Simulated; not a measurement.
Method: DFT PBE, scalar-relativistic, plane waves, PAW. All cells share a 420 eV cutoff and Γ-centred k meshes spaced at most about 0.3 Å⁻¹ (about 0.25 or finer for metals, 2π included). No spin polarisation.

Temperature and zero-point effects are left out.

Two forms of Ta3F2 were relaxed alike.

1.

```
CELL_PARAMETERS angstrom
2.45178 -1.50138 0.00000
2.45178 1.50138 0.00000
-0.92961 0.00000 11.89087
ATOMIC_POSITIONS crystal
Ta 0.12320 0.12320 0.01449
Ta 0.59585 0.59585 0.81886
Ta 0.86615 0.86615 0.48954
F 0.90197 0.90197 0.68620
F 0.18183 0.18183 0.36592
```

2.

```
CELL_PARAMETERS angstrom
2.89120 0.00000 0.00000
1.09216 2.67721 0.00000
1.00066 0.49710 10.67647
ATOMIC_POSITIONS crystal
Ta 0.44471 0.46402 0.21585
Ta 0.55529 0.53598 0.78415
Ta 0.00000 0.00000 0.00000
F 0.75164 0.78333 0.34988
F 0.24836 0.21667 0.65012
```

**Question.** Which form is favoured at zero pressure, and by what margin per atom?

**Answer.** Cell 2 is lower, by 0.58 eV/atom. Cell 1 has space group Cm (No. 8), 17.5 Å³/atom and no gap on its mesh; cell 2 has space group P-1 (No. 2), 16.5 Å³/atom and no gap. Counting F atoms around Ta (those within 1.25 times the shortest such distance or 1.15 times the sum of covalent radii, 1.27 where that leaves under three; a plus sign parts nearer from farther groups; the shortest distance is added where it exceeds 1.18 times the sum of covalent radii; a slash parts the counts of unlike sites), cell 1 has Ta 3/4/4 from 4.0 Å and cell 2 has Ta 3/2+4 from 3.8 Å. In cell 1, Ta on its first site has 8 Ta at 2.77–3.00 Å and 2 Ta at 3.35–3.41 Å; Ta on its second site has 3 F at 2.26–2.33 Å, 8 Ta at 2.77–3.00 Å and 2 Ta at 3.35–3.41 Å; around F on its first site lie 4 Ta at 2.26–2.34 Å; 2 more sites not described. In cell 2, around Ta on a site of symmetry 1 lie 3 F at 2.19–2.28 Å, 6 Ta at 2.81–2.89 Å and 4 Ta at 3.23–3.34 Å; Ta on a site of symmetry -1 has 8 Ta at 2.81–2.89 Å and 6 Ta at 3.23–3.34 Å; around F lie 3 Ta at 2.19–2.28 Å. Origin: cell 1, invented; cell 2, invented, then shaken at random and relaxed again.

These runs have no spin–orbit coupling, which can matter for Ta. In Cm, P-1 an odd number of electrons in the primitive cell allows no gap without spin; a larger cell or a magnetic state could open one. A magnetic state wasn't ruled out in cells without spin, among them Cm, P-1. Cells relaxed within their symmetry can be saddle points.
